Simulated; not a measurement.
Method: DFT PBE, scalar-relativistic, plane waves, PAW. Settings: cutoff 420 eV, Γ-centred meshes spaced at most about 0.3 Å⁻¹, and about 0.25 Å⁻¹ or finer for metals (2π included), Gaussian smearing. No spin polarisation.

These are static total energies at zero pressure.

Two relaxed structures of SiSe₄:

A.

```yaml
crystal:
  lattice:
    - [-3.16145, 3.16145, 3.16145]
    - [3.16145, -3.16145, 3.16145]
    - [3.16145, 3.16145, -3.16145]
  atoms:
    - { symbol: Si, position: [0.00000, 0.00000, 0.00000] }
    - { symbol: Se, position: [0.42312, 0.42312, 0.42312] }
    - { symbol: Se, position: [0.57688, 0.00000, 0.00000] }
    - { symbol: Se, position: [0.00000, 0.00000, 0.57688] }
    - { symbol: Se, position: [0.00000, 0.57688, 0.00000] }
```

B.

```yaml
crystal:
  lattice:
    - [-3.77767, 3.77767, 2.34051]
    - [3.77767, -3.77767, 2.34051]
    - [3.77767, 3.77767, -2.34051]
  atoms:
    - { symbol: Si, position: [0.00000, 0.00000, 0.00000] }
    - { symbol: Se, position: [0.73194, 0.17838, 0.91032] }
    - { symbol: Se, position: [0.82162, 0.73194, 0.55356] }
    - { symbol: Se, position: [0.26806, 0.82162, 0.08968] }
    - { symbol: Se, position: [0.17838, 0.26806, 0.44644] }
```

**Question.** Which would you expect to be lower, and how large is the difference?

**Answer.** A is lower, by 58 meV/atom. A has space group I-43m (No. 217), 25.3 Å³/atom and no gap on its mesh; B has space group I4/m (No. 87), 26.7 Å³/atom and no gap. B holds Se–Se chains (shortest 2.59 Å); in A the shortest Se–Se distance is 3.24 Å. Even the lower one lies +0.22 eV/atom against the reference forms of the elements (uncorrected), so neither is stable at this level. In A, Si is surrounded by 4 Se at 2.32 Å; around Se lies 1 Si at 2.32 Å. In B, Si has 4 Se at 2.43 Å; Se is surrounded by 1 Si at 2.43 Å and 2 Se at 2.59 Å. Both come from invented guesses.

Weakly bound directions are ill-defined at this level, which has no dispersion term (I-43m), and this can change margins and order among such cells. Cells relaxed within their symmetry can be saddle points.
